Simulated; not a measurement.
InAs (honeycomb monolayer) was relaxed with 5 functionals in a PAW code, cell and atoms free, the symmetry of the start kept (meshes: PBE 6×6×1, r2SCAN 6×6×1, PBEsol 6×6×1, LDA 6×6×1, HSE06 6×6×1). The cell comes from a prototype generator: it can be a known phase or a hypothetical one. Spin polarisation is off.

The r2SCAN result:
```
In As
1.0
     4.31557    0.00000    0.00000
    -2.15778    3.73739    0.00000
     0.00000    0.00000   24.60000
In As
1 1
Cartesian
  0.0000 2.4916 7.8977
  2.1578 1.2458 8.5023
```
Periodic in the plane only; c spans the vacuum.

The sheet's in-plane cell has a = 4.316 Å, b = 4.316 Å (γ = 120.0°), and its outermost atoms lie 0.60 Å apart along the normal. In has 3 As at 2.56 Å; As has 3 In at 2.56 Å.

Problem. How does the cell change with HSE06?

Solution. a = 4.317 Å; the area differs by +0.1 % from r2SCAN's. In is surrounded by 3 As at 2.56 Å; As is surrounded by 3 In at 2.56 Å.

Problem. How does the cell change with PBEsol?

Solution. a = 4.297 Å; the area differs by -0.9 % from r2SCAN's. Around In lie 3 As at 2.56 Å; around As lie 3 In at 2.56 Å.

Problem. Held at the r2SCAN cell, what mean stress do LDA and PBE find, and does its sign point to their own minimum?

Solution. Yes. LDA -0.87 N/m, and its relaxed area is -2.8 % from r2SCAN's; PBE +0.85 N/m, and its relaxed area is +2.0 % from r2SCAN's. Compression counts positive, so a positive stress asks for a larger cell.

Timing: 7 timed runs behind this (inputs of 2 atoms) took 6.3 to 55 s of wall time each (median 31 s), on 2 threads of AMD EPYC 7R13 (Zen 3), plus one NVIDIA H100 GPU for 5 of the runs. For example: LDA single point, 6.3 s on 2 threads; HSE06 relaxation, 55 s on one NVIDIA H100 GPU, with 2 threads. This isn't a like-for-like benchmark. The hosts were shared with other jobs. The program was a development build.
